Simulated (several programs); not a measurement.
**Many methods on one cell: SnOS (Janus 2H monolayer)**

A free-standing Janus 2H monolayer of SnOS, relaxed with r2SCAN in the unnamed code, was computed with several methods. The sheet's in-plane cell has a = 3.327 Å, b = 3.327 Å (γ = 120.0°), and its outermost atoms lie 2.77 Å apart along the normal. Around Sn lie 3 O at 2.21 Å and 3 S at 2.55 Å; around O lie 3 Sn at 2.21 Å; around S lie 3 Sn at 2.55 Å. The structure was generated, not taken from experiment, and needn't be the ground state; spin polarisation is off.

```
Sn O S
1.0
     3.32716    0.00000    0.00000
    -1.66358    2.88140    0.00000
     0.00000    0.00000   29.50657
Sn O S
1 1 1
Direct
  0.33333 0.66667 0.31171
  0.66667 0.33333 0.34867
  0.66667 0.33333 0.25467
```
Two periodic directions, a and b.

Gaps and times are for a single point on this cell. Times are rough, from shared hosts (Arm Neoverse N1; Arm Neoverse V1), and each method has its own mesh and cell size. PM6 (MOPAC), PM7 (MOPAC), GFN1-xTB (tblite), GFN2-xTB (tblite) treat a cluster of cells at its zone centre, which samples few k points: where these miss a band edge, the gap comes out too large for that reason alone. Gaps from k meshes are read at a limited set of points (mesh, symmetry points, PBE's band edges), so each method's own least gap may be somewhat smaller. xTB and the PM methods were fitted mostly to molecules, and can miss a solid's gap by electronvolts. Minimal bases can be far off for gaps. Times of the plane-wave rungs are withheld (a dash), since they come from other jobs, hosts and meshes; the meshes of hybrids and Hartree-Fock don't converge their gaps to the digits shown. d marks a direct gap, i an indirect one (no mark: not told apart).

| method | kind | gap (eV) | atoms computed | processor time |
| --- | --- | --- | --- | --- |
| PM6 (MOPAC) | semi-empirical | 5.32 | cluster | – |
| PM7 (MOPAC) | semi-empirical | 6.71 | cluster | – |
| GFN1-xTB (tblite) | tight binding | 0.64 | cluster | – |
| GFN2-xTB (tblite) | tight binding | 0.18 | cluster | – |
| light PBE (260 eV, its own mesh) | light plane-wave | overlap 0.06 | 3 | 3.8 s |
| PBE/single zeta (GPAW) | small basis | overlap 0.05 | 3 | – |
| PBE | semilocal | overlap 0.06 | 3 | – |
| LDA | semilocal | overlap 0.06 | 3 | – |
| r2SCAN | semilocal | 0 | 3 | – |
| PBE+SOC | semilocal | 0 | 3 | – |
| PBE0 | hybrid | 0.85 d | 3 | – |
| HSE06 | hybrid | 0.17 d | 3 | – |

Against HSE06 (0.17 eV) and with closed or daggered gaps left aside, the nearest gap at the points sampled is that of GFN2-xTB (tblite) (+0.02 eV) and the farthest that of PM7 (MOPAC) (+6.55 eV). HSE06 is only a yardstick of convenience, and nearness to it can be luck.

With PBE and r2SCAN the bands overlap or touch, or nearly. Semilocal functionals can close a real gap, so this doesn't show a metal; small gaps of other methods may in turn close between the points read or with spin-orbit coupling, and the solid may be a semimetal.

Only the rows marked +SOC include spin-orbit coupling.
